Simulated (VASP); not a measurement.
# Si8H: work function with PBE

Slab: Si8H, a slab with vacuum.

```xyz
9
Lattice="3.8669 0.0000 0.0000 -1.9334 3.3488 0.0000 0.0000 0.0000 29.9753" Properties=species:S:1:pos:R:3 pbc="T T T"
Si    0.0000    0.0000   10.6484
Si    1.9335    1.1163   11.4093
Si    1.9335    1.1163   13.7741
Si    0.0000    2.2326   14.5628
Si    0.0000    2.2326   16.9371
Si    0.0000    0.0000   17.7115
Si    0.0000    0.0000   20.0979
Si    1.9335    1.1163   20.7232
H     0.0000    0.0000    9.1442
```

The cell was built by a generator and needn't be a form met in nature.

- Program: VASP 6.6.1
- Task: work function
- Functional: PBE
- Potentials or basis: VASP PAW PBE potentials, release 64 (Si, H)
- Cutoff: 520 eV
- k mesh: 10 × 10 × 1
- Occupations: gaussian, width 0.05 eV
- Spin: no spin polarisation
- Dipole correction: yes
- Further INCAR settings: ALGO = Normal; EDIFF = 1e-07

| Item | Value |
| --- | --- |
| Band gap on the k mesh | none (metal or under the smearing width) |
| Work function of the upper face | 4.60 eV |
| Work function of the lower face | 4.37 eV |

Forces in eV/Å, atoms in the order of the input:
```
Si   0.000  0.000 -0.001
Si   0.000  0.000  0.002
Si   0.000  0.000 -0.001
Si   0.000  0.000 -0.002
Si   0.000  0.000  0.002
Si   0.000  0.000  0.000
Si   0.000  0.000 -0.002
Si   0.000  0.000  0.002
H    0.000  0.000  0.000
```

Levels at points of the mesh, in eV from the Fermi level:
```csv
k point,band 14,band 15,band 16,band 17,band 18,band 19
"(0.00, 0.00, 0.00)",-0.77,-0.41,-0.41,0.39,1.29,1.58
"(0.50, 0.00, 0.00)",-2.21,-2.10,-1.62,-0.21,0.63,1.01
```

It took 110 s on 2 MPI ranks on Intel(R) Xeon(R) 6975P-C (Granite Rapids) (shared host), peak memory 0.5 GiB a rank.
